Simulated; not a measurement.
**ThGe₃ (TiAl3-type structure)**

Computed with an electronic-structure code (plane waves, PAW, 420 eV cutoff): PBE, scalar-relativistic, no spin polarisation, Γ-centred 12×12×12 mesh, 0.05 eV Gaussian smearing. The datasets are the program's generated set soft_2.

```
Th Ge
1.0
    -2.12261    2.12261    4.87392
     2.12261   -2.12261    4.87392
     2.12261    2.12261   -4.87392
Th Ge
1 3
Cartesian
  0.0000 0.0000 0.0000
  0.0000 0.0000 4.8739
  0.0000 2.1226 2.4370
  2.1226 0.0000 2.4370
```

The start was a prototype's sites filled with these elements, not a measured cell.

The geometry was relaxed with PBE and stays fixed; the gap of the first row includes a band path, the others are on their meshes. A negative pressure means that the level wants a smaller cell.

```json
{"level": "PBE", "k-mesh": "12×12×12", "gap (eV)": "metal", "P (GPa)": "-0.1", "f electrons (Löwdin)": "0.62", "rough cost (core-min)": "–"}
```

Task: Give the gap and the pressure for LDA (12×12×12).

Result: Gap zero (metallic), pressure -5.5 GPa; cost roughly 40 core-seconds.

Task: Give the gap and the pressure for r²SCAN (12×12×12, 500 eV).

Result: Gap zero (metallic), pressure -0.8 GPa; cost roughly 80 core-seconds.

Task: And under PBE with spin–orbit coupling (12×12×12): gap, pressure?

Result: Gap zero (metallic), pressure -0.2 GPa; cost of the order of 5 core-minutes.

Task: Give the gap and the pressure for PBEsol (12×12×12).

Result: Gap zero (metallic), pressure -3.8 GPa; cost roughly 40 core-seconds.

**Reading the ladder.**

To first order a pressure P at this geometry moves the equilibrium volume by ΔV/V ≈ P/B0, with B0 = 77 GPa from PBE's equation of state: r²SCAN −0.83/77.3 = −1.1 %, about 21.7 Å³/atom; PBEsol −3.77/77.3 = −4.9 %, about 20.9 Å³/atom; LDA −5.46/77.3 = −7.1 %, about 20.4 Å³/atom (from 21.96). These are estimates, not relaxations, and those over 6 % overshoot where the cell shrinks, since it stiffens.

The pressures rise from LDA over PBEsol to PBE. The gradient terms favour an uneven density and so weaken the binding; PBEsol's are smaller than PBE's, and LDA has none.

Pressures are a third of the stress tensor's trace; costs are rough, on shared cores (Arm Neoverse V1).
